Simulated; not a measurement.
# HfTe2 (1T (CdI2) bulk type): from bands to localised orbitals, part 3 of 4

Aim: build maximally localised Wannier functions for HfTe2 (1T (CdI2) bulk type) from several sets of trial orbitals, and check spreads and centres, and how well the models interpolate the bands. Plan: PBE, anion s p, 6×6×4; PBE, anion s p, 6×6×2; PBE, anion p, 6×6×4; PBE, metal d and anion p, 6×6×4; PBE, metal d and anion p, disentangled, 6×6×4; PBE, metal d, 6×6×4; r2SCAN, anion s p, 6×6×4; r2SCAN, metal d and anion p, 6×6×4; r2SCAN, metal d and anion p, disentangled, 6×6×4 (level, trial orbitals, Wannier mesh).

Plane waves, PAW; no spin-orbit coupling unless a run is so named. The steps go on from the part before.

**6. PBE, metal d and anion p, disentangled, 6×6×4**

Contents of input.yaml:

```yaml
crystal:
  lattice:
    - [3.974306541, 0.0, 0.0]
    - [-1.9871532705, 3.4418504269, 0.0]
    - [0.0, 0.0, 6.760078135]
  atoms:
    - { symbol: Hf, position: [0.0, 0.0, 0.0] }
    - { symbol: Te, position: [0.3333333333, 0.6666666667, 0.2580955092] }
    - { symbol: Te, position: [0.6666666667, 0.3333333333, 0.7419044908] }
kpoints:
  mp_grid: { grid: [6, 6, 4] }
  band_path:
    path:
      - [[0.0, 0.0, 0.0], [0.5, -2.491307554703e-17, 5.714278024149e-18], [0.3333333333333, 0.3333333333333, 3.809518682766e-18], [0.0, 0.0, 0.0], [-8.778724683281e-36, 6.462547730362e-38, 0.5], [0.5, -2.540764380647e-17, 0.5], [0.3333333333333, 0.3333333333333, 0.5], [-8.778724683281e-36, 6.462547730362e-38, 0.5]]
      - [[0.5, -2.540764380647e-17, 0.5], [0.5, -2.491307554703e-17, 5.714278024149e-18]]
      - [[0.3333333333333, 0.3333333333333, 0.5], [0.3333333333333, 0.3333333333333, 3.809518682766e-18]]
    npoints: 10
hamiltonian:
  xc: pbe
scf:
  occupations: { method: fermi_dirac, width: 0.02 }
  n_extra_bands: 11
output:
  forces: false
  stress: false
  eigenvalues: true
  wannier:
    kmesh: [6, 6, 4]
    projections: [{ species: Hf, l: d, shell: 5 }, { species: Te, l: p, shell: 5 }]
    minimise: true
    write_hr: true
    conv_tol: 1.0e-08
    max_iter: 3000
    disentanglement: { window: [1.28, 20.28], frozen_window: [5.28, 12.28] }
```

Launch:

```console
dft run input.yaml --threads 4 --pin off --max-ram 3686MiB --backend cpu --events-out ev --progress --plain --runs-dir out
```

The program printed:

```text
Warning: RAYON_NUM_THREADS=4 ignored (pool sized by the plan → 4); use --threads N
scf.n_extra_bands = 11 over 29 filled bands (N_el = 58.0): the run solves 40 bands
Engine: dft, aarch64-unknown-linux-gnu
Pseudopotentials: kind: paw
Pseudopotential: Hf, paw, valence charge 26, recommended cutoff 420 eV (normal), Hf.paw
Pseudopotential: Te, paw, valence charge 16, recommended cutoff 420 eV (normal), Te.paw
Functional definition: PBE
  parameter kappa = 0.804
  parameter beta = 0.06672455060314922
  exchange = pbe_x(kappa = kappa, mu = beta*pi^2/3)
  correlation = pbe_c(beta = beta)
Crystal: 3 atoms, lattice volume = 92.471 Å³
Basis set: ecut = 420 eV, 1823 PW (Γ)
Bands: 40, of which v1, the nominal top of the filled ones, is band 29 counted from 1 (28 counted from 0)
Symmetry: 12 space group operations
Space group: P-3m1 (ITA 164), of the structure as read, at distance tolerance 4.5e-5 Å
k-points: 24 of 144
Non-local potential: Hf, projectors of the file, l = 0: 3, l = 1: 2, l = 2: 2, l = 3: 3
Non-local potential: Te, projectors of the file, l = 0: 2, l = 1: 2, l = 2: 2, l = 3: 2
PAW form: soft (Blöchl's): semilocal exchange-correlation on the pseudo side does not see the compensation charge
PAW one-centre angular grid: Hf, 590 points (default); XC on 64 Gauss nodes
PAW one-centre angular grid: Te, 590 points (default); XC on 64 Gauss nodes
Initial density: superposition of atomic densities (neutral atoms: chi_scale 0, normalization atom), corrected by the library's trained network
Initial wavefunctions: pseudopotential atomic-orbital guess
Functional: x = pbe(κ = 0.804, μ = 0.2195149727645171), c = pbe(β = 0.06672455060314922)
SCF iter   1: F=—  HF=-29683.715500 eV  |F-HF|=—  |Δ(HF+E_count)|=         —  Δρ=1.37e-3  dr2=2.15e-3  ethr=1.77e-3  ⟨swp⟩=6.2  Hψ=3937  notcnv=0  defer=12
preconditioner: auto → LDOS  [metal: Δε(μ)=0.022 eV  Ē_g=13.609 eV  σ=0.020 eV  W_gap=0.27  n_scr=22 (ndim 8)  ℏωp=21.2 eV  f_vac=0.063  D(μ)=2.30/eV (n_scr^D=22)  β→1.0]
SCF iter   2: F=—  HF=-29683.716004 eV  |F-HF|=—  |Δ(HF+E_count)|=   5.05e-4  Δρ=6.62e-4  dr2=7.02e-4  ethr=3.71e-6  ⟨swp⟩=2.5  Hψ=2007  notcnv=0  defer=107
SCF iter   3: F=—  HF=-29683.715847 eV  |F-HF|=—  |Δ(HF+E_count)|=   1.57e-4  Δρ=3.14e-4  dr2=1.09e-4  ethr=1.21e-6  ⟨swp⟩=2.0  Hψ=1572  notcnv=0  defer=107
SCF iter   4: F=—  HF=-29683.715823 eV  |F-HF|=—  |Δ(HF+E_count)|=   2.43e-5  Δρ=7.13e-5  dr2=6.18e-6  ethr=1.89e-7  ⟨swp⟩=2.0  Hψ=1521  notcnv=0  defer=107
SCF iter   5: F=—  HF=-29683.715823 eV  |F-HF|=—  |Δ(HF+E_count)|=   6.59e-7  Δρ=2.85e-5  dr2=1.04e-6  ethr=1.07e-8  ⟨swp⟩=2.0  Hψ=1545  notcnv=0  defer=107
SCF iter   6: F=—  HF=-29683.715822 eV  |F-HF|=—  |Δ(HF+E_count)|=   6.14e-7  Δρ=1.24e-5  dr2=1.23e-7  ethr=1.80e-9  ⟨swp⟩=2.0  Hψ=1545  notcnv=0  defer=107
SCF iter   7: F=-29683.715822 eV  HF=-29683.715822 eV  |F-HF|=4.09e-8  |Δ(HF+E_count)|=   3.06e-8  Δρ=4.34e-6  dr2=4.69e-8  ethr=1.72e-10  ⟨swp⟩=8.6  Hψ=3449  notcnv=0
SCF 1 converged in 7 iterations: F = -29683.715822 eV  dr2 = 4.69e-8
NSCF: frozen V_eff on 93 k-points
NSCF: frozen V_eff on 27 k-points
the Wannier pass solved 27 of the 144 points of its mesh, and has the states at the others by symmetry: states obtained by the crystal's operations at points that were solved too leave a residual of 2.51e-13 eV (read by the count's bands and the next), within 1.11e-5 eV
NSCF: frozen V_eff on 27 k-points
the Wannier pass solved 27 of the 144 points of its mesh, and has the states at the others by symmetry: states obtained by the crystal's operations at points that were solved too leave a residual of 3.90e-13 eV (read by the count's bands and the next), within 1.11e-5 eV
SCF converged after 7 iterations
Free energy (F): -29683.715822 eV
Harris-Foulkes:  -29683.715822 eV  (|F-HF|=4.09e-8)
Internal energy: -29683.713051 eV  (E = F + TS)
E sigma→0 (E₀):  -29683.714436 eV
Entropy (-TS):   -0.002771 eV (-0.924 meV/atom)
Fermi energy:    10.999364 eV
--- Per-component energies (eV) ---
  E_band       = -664.000269
  E_kinetic    = 781.913672
  E_local      = -10092.330089  (includes V_loc(G=0)·N_el)
  E_nonlocal   = -1864.484815
  E_hartree    = 5159.742321
  E_xc         = -547.855471
  E_vxc        = -473.547889  (∫ρ·V_xc dr)
  E_paw        = -16251.652079  (= ΣΔE_a)
  E_vpaw       = 664.978514  (= ΣTr[D̂ρ^β])
  E_aug_tail   = -0.000419  (compensation charges beyond the density's cutoff)
  E_ewald      = -6869.046172
  E_smearing   = -0.002771  (= −TS)
  E_closure    = -0.000000  (closes the sum)
  Σ components = -29683.715822   (vs F -29683.715822, Δ=0.00e0)
--- Band table (eV; the first three rows and the last of 24) ---
  k-point 0: bands = ["-51.9505", "-25.4883", "-25.4883", "-25.4855", "-25.4855", "-25.4680", "-25.4680", "-25.4668", "-25.4668", "-25.4584", "-25.4572", "-20.5709", "-20.5617", "-20.5617", "-1.9443", "-1.9233", "-1.9211", "-1.9095", "-1.9095", "-1.9045", "-1.9045", "-1.2559", "0.1891", "5.7690", "8.7409", "8.7409", "10.9998", "11.2836", "11.2836", "11.7881", "11.8501", "11.8501", "14.8340", "14.8340", "15.2642", "15.2712", "18.2312", "18.2312", "20.1164", "20.6895"]
  k-point 1: bands = ["-51.9505", "-25.4889", "-25.4889", "-25.4850", "-25.4850", "-25.4679", "-25.4679", "-25.4669", "-25.4669", "-25.4582", "-25.4574", "-20.5709", "-20.5617", "-20.5617", "-1.9449", "-1.9239", "-1.9211", "-1.9095", "-1.9095", "-1.9045", "-1.9045", "-1.1341", "-0.0320", "6.2834", "8.7704", "8.7704", "9.7508", "11.1719", "11.1719", "11.8390", "11.8390", "12.2050", "15.0680", "15.0680", "15.4044", "16.2211", "18.2715", "18.2715", "19.1491", "19.9707"]
  k-point 2: bands = ["-51.9505", "-25.4894", "-25.4894", "-25.4846", "-25.4846", "-25.4676", "-25.4676", "-25.4671", "-25.4671", "-25.4578", "-25.4578", "-20.5710", "-20.5617", "-20.5617", "-1.9454", "-1.9244", "-1.9211", "-1.9095", "-1.9095", "-1.9045", "-1.9045", "-0.9483", "-0.3095", "7.1342", "8.5304", "8.8015", "8.8015", "11.0656", "11.0656", "11.8272", "11.8272", "12.3263", "15.3243", "15.3243", "15.6033", "17.2470", "18.2270", "18.2270", "18.9376", "19.1228"]
  k-point 23: bands = ["-51.9489", "-25.4885", "-25.4845", "-25.4845", "-25.4824", "-25.4686", "-25.4686", "-25.4675", "-25.4669", "-25.4548", "-25.4548", "-20.6105", "-20.6105", "-20.5469", "-1.9331", "-1.9315", "-1.9123", "-1.9123", "-1.9107", "-1.9107", "-1.9038", "0.4161", "0.4161", "6.8037", "7.0338", "7.0338", "8.0480", "8.9637", "8.9637", "12.4761", "12.7311", "12.7311", "15.3182", "15.3182", "17.0252", "17.2044", "17.2044", "17.2867", "20.0167", "20.5498"]
Wannier search: line search 1 of at most 3000: gauge-dependent spread (as the search counts it) 1.6801715 Å², largest recent change 5.3e-1 Å² and fall left 4.6e-4 Å² against conv_tol 1.0e-8 Å², 0 stops escaped
WARN: <dir> 124 periodic images of 122 elements of H(R) lie 4.88e-4 to 1.95e-3 Å beyond their element's nearest image, near the 9.77e-4 Å window within which an element is shared among its images; whether they share it moves the interpolated H(k) by 1.5e-3 eV (Frobenius norm, root mean square over the Brillouin zone); at the model's own mesh points H(k) does not change
```

Wall time 8.4 s (4 threads of Arm Neoverse V2, shared host); peak memory 0.55 GiB.

The windows are typed on the program's own energy scale, on which the last band filled by count tops at 11.28 eV (the bands overlap, so it is not filled everywhere).

The head of wannier.spreads.toml:

```toml
omega_i_ang2 = 26.524842722729424
omega_d_ang2 = 0.013488711323846289
omega_od_ang2 = 1.647923409502443
omega_total_ang2 = 28.186254843555712
least_projectability = 0.43759398223652185
b_vectors_match_mmn = true
n_iter = 89
converged = true
rejected_fitted_steps = 2
dis_converged = true
dis_n_iter = 157
dis_n_moved = 0
dis_level_miss = 0.0025275076708378896
```

The functions (centres in Å, on-site energies from the highest level of the last filled band):

| n | x | y | z | spread (Å²) | on-site (eV) | nearest atoms | distance (Å) |
| --- | --- | --- | --- | --- | --- | --- | --- |
| 1 | 0.000 | 0.000 | 0.000 | 2.237 | 0.656 | Hf1 | 0.00 |
| 2 | 0.000 | 0.000 | 0.000 | 2.507 | 1.971 | Hf1 | 0.00 |
| 3 | 0.000 | 0.000 | 0.000 | 2.507 | 1.970 | Hf1 | 0.00 |
| 4 | 0.000 | 0.000 | 0.000 | 2.237 | 0.656 | Hf1 | 0.00 |
| 5 | 0.000 | 0.000 | 0.000 | 2.233 | 0.641 | Hf1 | 0.00 |
| 6 | 0.000 | 2.295 | 1.788 | 2.811 | -2.049 | Te2 | 0.04 |
| 7 | 0.001 | 2.338 | 1.649 | 2.711 | -2.003 | Te2 | 0.10 |
| 8 | -0.001 | 2.250 | 1.649 | 2.711 | -2.002 | Te2 | 0.11 |
| 9 | 1.987 | 1.147 | 4.972 | 2.811 | -2.049 | Te3 | 0.04 |
| 10 | 2.026 | 1.126 | 5.111 | 2.711 | -2.002 | Te3 | 0.11 |
| 11 | 1.949 | 1.168 | 5.111 | 2.711 | -2.003 | Te3 | 0.10 |

The largest hoppings ⟨m, 0|H|n, R⟩, one of each Hermitian pair (signs follow the phases of the functions):

| m | n | R | distance (Å) | t (eV) |
| --- | --- | --- | --- | --- |
| 10 | 2 | 1 0 1 | 2.79 | -1.288 |
| 3 | 8 | 0 0 0 | 2.79 | 1.286 |
| 7 | 2 | 0 1 0 | 2.81 | 1.074 |
| 11 | 3 | 1 1 1 | 2.81 | -1.072 |
| 7 | 3 | 1 1 0 | 2.81 | 0.922 |
| 11 | 2 | 0 0 1 | 2.81 | -0.917 |
| 9 | 2 | 1 0 1 | 2.91 | -0.864 |
| 3 | 6 | 0 0 0 | 2.91 | 0.862 |

Interpolated bands at the corners of the path, eV from the highest level of the last filled band (the lowest 3 left out):

| point | e4 | e5 | e6 | e7 | e8 | e9 | e10 | e11 |
| --- | --- | --- | --- | --- | --- | --- | --- | --- |
| Γ | -0.28 | 0.00 | 0.00 | 0.50 | 0.57 | 0.57 | 3.55 | 3.55 |
| M | -2.88 | -2.52 | -1.70 | -0.24 | 2.06 | 2.29 | 4.32 | 4.39 |
| K | -2.79 | -2.79 | -2.59 | 1.09 | 2.06 | 2.06 | 3.17 | 3.17 |
| Γ | -0.28 | 0.00 | 0.00 | 0.50 | 0.57 | 0.57 | 3.55 | 3.55 |
| A | -2.48 | -0.22 | -0.22 | 0.54 | 0.54 | 1.04 | 4.04 | 4.04 |
| L | -2.74 | -1.54 | -1.33 | -0.46 | 2.05 | 2.28 | 3.58 | 5.24 |
| H | -3.24 | -2.32 | -2.32 | 1.21 | 1.50 | 1.50 | 4.19 | 4.19 |
| A | -2.48 | -0.22 | -0.22 | 0.54 | 0.54 | 1.04 | 4.04 | 4.04 |
| L | -2.74 | -1.54 | -1.33 | -0.46 | 2.05 | 2.28 | 3.58 | 5.24 |
| M | -2.88 | -2.52 | -1.70 | -0.24 | 2.06 | 2.29 | 4.32 | 4.39 |
| H | -3.24 | -2.32 | -2.32 | 1.21 | 1.50 | 1.50 | 4.19 | 4.19 |
| K | -2.79 | -2.79 | -2.59 | 1.09 | 2.06 | 2.06 | 3.17 | 3.17 |

Along the path each interpolated band stays within 0.01, 0.01, 0.02, 0.03, 0.01, 0.01, 0.02, 0.07, 0.22, 0.33, 0.63 eV of the nearest computed level, from the lowest band up; bands outside the frozen window needn't match, and between the mesh's points a coarse mesh lets the others stray too.

**7. PBE, metal d, 6×6×4**

input.yaml, as its differences from that of step 6:

```diff
@@ -21,3 +21,3 @@
   occupations: { method: fermi_dirac, width: 0.02 }
-  n_extra_bands: 11
+  n_extra_bands: 6
 output:
@@ -28,3 +28,3 @@
     kmesh: [6, 6, 4]
-    projections: [{ species: Hf, l: d, shell: 5 }, { species: Te, l: p, shell: 5 }]
+    projections: [{ species: Hf, l: d, shell: 5 }]
     minimise: true
@@ -33,2 +33 @@
     max_iter: 3000
-    disentanglement: { window: [1.28, 20.28], frozen_window: [5.28, 12.28] }
```

Launch:

```console
dft run input.yaml --threads 4 --pin off --max-ram 3686MiB --backend cpu --events-out ev --progress --plain --runs-dir out
```

The program printed:

```text
Warning: RAYON_NUM_THREADS=4 ignored (pool sized by the plan → 4); use --threads N
scf.n_extra_bands = 6 over 29 filled bands (N_el = 58.0): the run solves 35 bands
[... 9 set-up lines as earlier in the session ...]
Crystal: 3 atoms, lattice volume = 92.471 Å³
Basis set: ecut = 420 eV, 1823 PW (Γ)
Bands: 35, of which v1, the nominal top of the filled ones, is band 29 counted from 1 (28 counted from 0)
[... 2 set-up lines as earlier in the session ...]
k-points: 24 of 144
[... 8 set-up lines as earlier in the session ...]
SCF iter   1: F=—  HF=-29683.715509 eV  |F-HF|=—  |Δ(HF+E_count)|=         —  Δρ=1.37e-3  dr2=2.16e-3  ethr=1.77e-3  ⟨swp⟩=6.4  Hψ=3311  notcnv=0
preconditioner: auto → LDOS  [metal: Δε(μ)=0.022 eV  Ē_g=11.478 eV  σ=0.020 eV  W_gap=0.27  n_scr=22 (ndim 8)  ℏωp=21.2 eV  f_vac=0.063  D(μ)=2.30/eV (n_scr^D=22)  β→1.0]
SCF iter   2: F=—  HF=-29683.715992 eV  |F-HF|=—  |Δ(HF+E_count)|=   4.83e-4  Δρ=6.51e-4  dr2=6.41e-4  ethr=3.73e-6  ⟨swp⟩=2.7  Hψ=1857  notcnv=0  defer=27
SCF iter   3: F=—  HF=-29683.715848 eV  |F-HF|=—  |Δ(HF+E_count)|=   1.43e-4  Δρ=3.14e-4  dr2=1.12e-4  ethr=1.11e-6  ⟨swp⟩=2.0  Hψ=1484  notcnv=0  defer=27
SCF iter   4: F=—  HF=-29683.715823 eV  |F-HF|=—  |Δ(HF+E_count)|=   2.52e-5  Δρ=7.58e-5  dr2=7.55e-6  ethr=1.93e-7  ⟨swp⟩=2.0  Hψ=1481  notcnv=0  defer=27
SCF iter   5: F=—  HF=-29683.715823 eV  |F-HF|=—  |Δ(HF+E_count)|=   6.88e-7  Δρ=2.86e-5  dr2=1.05e-6  ethr=1.30e-8  ⟨swp⟩=2.0  Hψ=1505  notcnv=0  defer=27
SCF iter   6: F=—  HF=-29683.715822 eV  |F-HF|=—  |Δ(HF+E_count)|=   6.24e-7  Δρ=1.22e-5  dr2=1.23e-7  ethr=1.81e-9  ⟨swp⟩=2.0  Hψ=1507  notcnv=0  defer=27
SCF iter   7: F=-29683.715822 eV  HF=-29683.715822 eV  |F-HF|=4.33e-8  |Δ(HF+E_count)|=   2.79e-8  Δρ=4.46e-6  dr2=4.94e-8  ethr=1.72e-10  ⟨swp⟩=7.0  Hψ=2374  notcnv=0
SCF 1 converged in 7 iterations: F = -29683.715822 eV  dr2 = 4.94e-8
NSCF: frozen V_eff on 93 k-points
NSCF: frozen V_eff on 27 k-points
the Wannier pass solved 27 of the 144 points of its mesh, and has the states at the others by symmetry: states obtained by the crystal's operations at points that were solved too leave a residual of 2.11e-13 eV (read by the count's bands and the next), within 1.11e-5 eV
NSCF: frozen V_eff on 27 k-points
the Wannier pass solved 27 of the 144 points of its mesh, and has the states at the others by symmetry: states obtained by the crystal's operations at points that were solved too leave a residual of 3.74e-13 eV (read by the count's bands and the next), within 1.11e-5 eV
SCF converged after 7 iterations
Free energy (F): -29683.715822 eV
Harris-Foulkes:  -29683.715822 eV  (|F-HF|=4.33e-8)
Internal energy: -29683.713051 eV  (E = F + TS)
E sigma→0 (E₀):  -29683.714436 eV
Entropy (-TS):   -0.002771 eV (-0.924 meV/atom)
Fermi energy:    10.999362 eV
--- Per-component energies (eV) ---
  E_band       = -664.000653
  E_kinetic    = 781.913720
  E_local      = -10092.330641  (includes V_loc(G=0)·N_el)
  E_nonlocal   = -1864.485044
  E_hartree    = 5159.742838
  E_xc         = -547.855475
  E_vxc        = -473.547893  (∫ρ·V_xc dr)
  E_paw        = -16251.651858  (= ΣΔE_a)
  E_vpaw       = 664.978560  (= ΣTr[D̂ρ^β])
  E_aug_tail   = -0.000419  (compensation charges beyond the density's cutoff)
  E_ewald      = -6869.046172
  E_smearing   = -0.002771  (= −TS)
  E_closure    = 0.000000  (closes the sum)
  Σ components = -29683.715822   (vs F -29683.715822, Δ=0.00e0)
--- Band table (eV; the first three rows and the last of 24) ---
  k-point 0: bands = ["-51.9505", "-25.4883", "-25.4883", "-25.4855", "-25.4855", "-25.4680", "-25.4680", "-25.4668", "-25.4668", "-25.4584", "-25.4572", "-20.5709", "-20.5617", "-20.5617", "-1.9443", "-1.9233", "-1.9211", "-1.9095", "-1.9095", "-1.9045", "-1.9045", "-1.2559", "0.1891", "5.7690", "8.7409", "8.7409", "10.9998", "11.2836", "11.2836", "11.7881", "11.8501", "11.8501", "14.8340", "14.8340", "15.2642"]
  k-point 1: bands = ["-51.9505", "-25.4889", "-25.4889", "-25.4850", "-25.4850", "-25.4679", "-25.4679", "-25.4669", "-25.4669", "-25.4582", "-25.4574", "-20.5709", "-20.5617", "-20.5617", "-1.9449", "-1.9239", "-1.9211", "-1.9095", "-1.9095", "-1.9045", "-1.9045", "-1.1341", "-0.0320", "6.2834", "8.7704", "8.7704", "9.7508", "11.1719", "11.1719", "11.8390", "11.8390", "12.2050", "15.0679", "15.0679", "15.4044"]
  k-point 2: bands = ["-51.9505", "-25.4894", "-25.4894", "-25.4846", "-25.4846", "-25.4676", "-25.4676", "-25.4671", "-25.4671", "-25.4578", "-25.4578", "-20.5710", "-20.5617", "-20.5617", "-1.9454", "-1.9245", "-1.9211", "-1.9095", "-1.9095", "-1.9045", "-1.9045", "-0.9483", "-0.3095", "7.1342", "8.5304", "8.8015", "8.8015", "11.0656", "11.0656", "11.8271", "11.8271", "12.3263", "15.3243", "15.3243", "15.6033"]
  k-point 23: bands = ["-51.9489", "-25.4885", "-25.4845", "-25.4845", "-25.4824", "-25.4686", "-25.4686", "-25.4675", "-25.4669", "-25.4548", "-25.4548", "-20.6105", "-20.6105", "-20.5469", "-1.9331", "-1.9315", "-1.9124", "-1.9124", "-1.9107", "-1.9107", "-1.9038", "0.4161", "0.4161", "6.8037", "7.0338", "7.0338", "8.0480", "8.9637", "8.9637", "12.4761", "12.7311", "12.7311", "15.3182", "15.3182", "17.0252"]
Wannier search: line search 1 of at most 3000: gauge-dependent spread (as the search counts it) 0.7539821 Å², largest recent change 2.1e-1 Å² and fall left 5.0e-4 Å² against conv_tol 1.0e-8 Å², 0 stops escaped
```

It took 5.3 s on 4 threads of Arm Neoverse V2, shared host; peak memory 0.49 GiB.

wannier.win names the bands that the functions span: combinations of 24-34 (counted from 1; 29 are filled by count, though the bands overlap). Combinations are drawn from entangled bands, so such a model needn't follow any one band.

The head of wannier.spreads.toml:

```toml
omega_i_ang2 = 25.85933751830516
omega_d_ang2 = 0.0000000000000000010661734994744669
omega_od_ang2 = 0.5857649264688948
omega_total_ang2 = 26.445102444774054
least_projectability = 0.24880569608339959
b_vectors_match_mmn = true
n_iter = 28
converged = true
rejected_fitted_steps = 0
```

The functions (centres in Å, on-site energies from the highest level of the last filled band):

| n | x | y | z | spread (Å²) | on-site (eV) | nearest atoms | distance (Å) |
| --- | --- | --- | --- | --- | --- | --- | --- |
| 1 | 0.000 | 0.000 | 0.000 | 3.946 | 0.181 | Hf1 | 0.00 |
| 2 | 0.000 | 0.000 | 0.000 | 7.318 | -1.321 | Hf1 | 0.00 |
| 3 | 0.000 | 0.000 | 0.000 | 7.289 | -1.320 | Hf1 | 0.00 |
| 4 | 0.000 | 0.000 | 0.000 | 3.947 | 0.175 | Hf1 | 0.00 |
| 5 | 0.000 | 0.000 | 0.000 | 3.946 | 0.181 | Hf1 | 0.00 |

The largest hoppings ⟨m, 0|H|n, R⟩, one of each Hermitian pair (signs follow the phases of the functions):

| m | n | R | distance (Å) | t (eV) |
| --- | --- | --- | --- | --- |
| 3 | 4 | 1 0 0 | 3.97 | 0.538 |
| 4 | 3 | 1 0 0 | 3.97 | 0.538 |
| 2 | 5 | 1 1 0 | 3.97 | 0.466 |
| 5 | 2 | 1 1 0 | 3.97 | 0.466 |
| 1 | 2 | 0 1 0 | 3.97 | 0.465 |
| 2 | 1 | 0 1 0 | 3.97 | 0.465 |
| 1 | 1 | 0 1 0 | 3.97 | -0.365 |
| 5 | 5 | 1 1 0 | 3.97 | -0.365 |

Interpolated bands at the corners of the path, eV from the highest level of the last filled band:

| point | e1 | e2 | e3 | e4 | e5 |
| --- | --- | --- | --- | --- | --- |
| Γ | -2.22 | -2.22 | -1.87 | 0.57 | 0.57 |
| M | -3.11 | -1.97 | -1.91 | 0.67 | 2.06 |
| K | -2.00 | -2.00 | 0.90 | 1.02 | 1.02 |
| Γ | -2.22 | -2.22 | -1.87 | 0.57 | 0.57 |
| A | -2.18 | -2.18 | -1.77 | 0.55 | 0.55 |
| L | -2.83 | -2.74 | -1.73 | 0.50 | 2.05 |
| H | -2.24 | -2.24 | 0.13 | 0.13 | 1.12 |
| A | -2.18 | -2.18 | -1.77 | 0.55 | 0.55 |
| L | -2.83 | -2.74 | -1.73 | 0.50 | 2.05 |
| M | -3.11 | -1.97 | -1.91 | 0.67 | 2.06 |
| H | -2.24 | -2.24 | 0.13 | 0.13 | 1.12 |
| K | -2.00 | -2.00 | 0.90 | 1.02 | 1.02 |

Along the path each interpolated band stays within 0.75, 1.42, 1.49, 1.06, 0.45 eV of the nearest computed level, from the lowest band up.

Misses of an eV or more mean that the model does not follow those bands.

The least projectability is 0.25: some state is hardly reached by the trial orbitals.

[end of part 3 of 4]
